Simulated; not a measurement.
input.yaml

```yaml
crystal:
  lattice:
    - [-1.7397421436, 2.1152574303, 1.5490190046]
    - [2.1152574303, -1.7397421436, 1.5490190046]
    - [3.5451313613, 3.5451313613, -0.8612620693]
  atoms:
    - { symbol: Zr, position: [0.0409320301, 0.9590679699, 1.0] }
    - { symbol: Zr, position: [0.7090679699, 0.2909320301, 0.5] }
hamiltonian:
  xc: lda
  pseudopotentials:
    kind: paw
    paw:
      Zr: "pseudopotentials/Zr.paw"
basis:
  ecutwfc: 420
  fft_grid_basis: typed
kpoints:
  mp_grid: { grid: [19, 19, 10], shift: [0, 0, 0] }
magnetization:
  spin_polarized: false
scf:
  occupations: { method: fermi_dirac, width: 0.1 }
output:
  write_density: true
  write_potential: true
  elf: true
  volumetric_format: npy
```

and its output:

```
Warning: the record states the generating functional pbe (its physics header spells it `PBE`), which answers neither for hamiltonian.xc's functional nor for the lda family's — results may be inconsistent (PPs are generated against a specific XC)
Engine: dft, aarch64-unknown-linux-gnu
Pseudopotentials: kind: paw
Pseudopotential: Zr, paw, valence charge 12, recommended cutoff 420 eV (normal) 
Functional definition: SPW92
  exchange = slater_x
  correlation = pw_c
Crystal: 2 atoms, lattice volume = 43.586 Å³
Basis set: ecut = 420 eV, 845 PW (Γ)
Bands: 16, of which v1, the nominal top of the filled ones, is band 12 counted from 1 (11 counted from 0)
Symmetry: 4 space group operations
Space group: C2/c (ITA 15), of the structure as read, at distance tolerance 3.5e-5 Å
k-points: 960 of 3610
Non-local potential: Zr, projectors of the file, l = 0: 3, l = 1: 2, l = 2: 2, l = 3: 2
PAW form: soft (Blöchl's): semilocal exchange-correlation on the pseudo side does not see the compensation charge
PAW frozen core: Zr, regenerated for the run's functional, and the local potential with it (the file was generated under x = pbe(κ = 0.804, μ = 0.2195149727645171), c = pbe(β = 0.06672455060314922))
PAW one-centre angular grid: Zr, 590 points (default); XC on 64 Gauss nodes
Initial density: superposition of atomic densities (neutral atoms: chi_scale 0, normalization atom), corrected by the library's trained network
Initial wavefunctions: pseudopotential atomic-orbital guess
Functional: x = slater, c = lda
SCF iter   1: F=—  HF=-8154.962099 eV  |F-HF|=—  |Δ(HF+E_count)|=         —  Δρ=5.59e-3  dr2=3.95e-3  ethr=1.77e-3  ⟨swp⟩=4.8  Hψ=65419  notcnv=0
SCF iter   2: F=—  HF=-8154.961214 eV  |F-HF|=—  |Δ(HF+E_count)|=   8.85e-4  Δρ=3.19e-3  dr2=1.42e-3  ethr=1.65e-5  ⟨swp⟩=2.1  Hψ=31015  notcnv=0
SCF iter   3: F=—  HF=-8154.961299 eV  |F-HF|=—  |Δ(HF+E_count)|=   8.49e-5  Δρ=4.99e-4  dr2=6.32e-5  ethr=5.91e-6  ⟨swp⟩=2.0  Hψ=26715  notcnv=0
SCF iter   4: F=—  HF=-8154.961273 eV  |F-HF|=—  |Δ(HF+E_count)|=   2.60e-5  Δρ=1.22e-4  dr2=2.61e-6  ethr=2.63e-7  ⟨swp⟩=2.1  Hψ=25446  notcnv=0
SCF iter   5: F=—  HF=-8154.961273 eV  |F-HF|=—  |Δ(HF+E_count)|=   2.13e-8  Δρ=2.15e-5  dr2=1.08e-7  ethr=1.09e-8  ⟨swp⟩=2.4  Hψ=27437  notcnv=0
SCF iter   6: F=-8154.961273 eV  HF=-8154.961273 eV  |F-HF|=5.79e-9  |Δ(HF+E_count)|=   4.41e-8  Δρ=5.95e-6  dr2=7.58e-9  ethr=4.17e-10  ⟨swp⟩=2.0  Hψ=30722  notcnv=0
SCF 1 converged in 6 iterations: F = -8154.961273 eV  dr2 = 7.58e-9
SCF converged after 6 iterations
Free energy (F): -8154.961273 eV
Harris-Foulkes:  -8154.961273 eV  (|F-HF|=5.79e-9)
Internal energy: -8154.891886 eV  (E = F + TS)
E sigma→0 (E₀):  -8154.926579 eV
Entropy (-TS):   -0.069387 eV (-34.694 meV/atom)
Fermi energy:    14.796277 eV
--- Per-component energies (eV) ---
  E_band       = -170.664996
  E_kinetic    = 669.626223
  E_local      = -1201.485585  (includes V_loc(G=0)·N_el)
  E_nonlocal   = 170.286694
  E_hartree    = 370.548886
  E_xc         = -321.609709
  E_vxc        = -382.095295  (∫ρ·V_xc dr)
  E_paw        = -5699.006811  (= ΣΔE_a)
  E_vpaw       = -168.092276  (= ΣTr[D̂ρ^β])
  E_aug_tail   = 0.000047  (compensation charges beyond the density's cutoff)
  E_ewald      = -2143.992432
  E_core_change = 0.740802  (= ΣΔE_core)
  E_smearing   = -0.069387  (= −TS)
  E_closure    = -0.000000  (closes the sum)
  Σ components = -8154.961273   (vs F -8154.961273, Δ=0.00e0)
--- Band table (eV; the first three rows and the last of 960) ---
  k-point 0: bands = ["-33.7407", "-33.5461", "-12.4252", "-11.3534", "-11.3480", "-11.2049", "-11.1894", "-11.1892", "9.0794", "11.6091", "15.6824", "15.7084", "15.7169", "16.2235", "16.4145", "16.4226"]
  k-point 1: bands = ["-33.7360", "-33.5510", "-12.3974", "-11.3494", "-11.3441", "-11.2373", "-11.1933", "-11.1933", "9.1687", "11.6109", "15.6394", "15.6421", "15.6724", "16.0475", "16.3501", "16.3580"]
  k-point 2: bands = ["-33.7225", "-33.5651", "-12.3165", "-11.3380", "-11.3330", "-11.3304", "-11.2051", "-11.2047", "9.4277", "11.5963", "15.4596", "15.5589", "15.5884", "15.6201", "16.1842", "16.1920"]
  k-point 959: bands = ["-33.5253", "-33.5253", "-12.3261", "-12.3261", "-11.5078", "-11.5078", "-11.4736", "-11.4736", "11.7573", "11.7573", "13.5995", "13.5995", "16.7478", "16.7478", "17.2156", "17.2156"]
```

Run time: the run behind this (2 atoms in its input) took 15 s on 2 threads of Arm Neoverse V2. The host was shared with other jobs. The program was a development build.
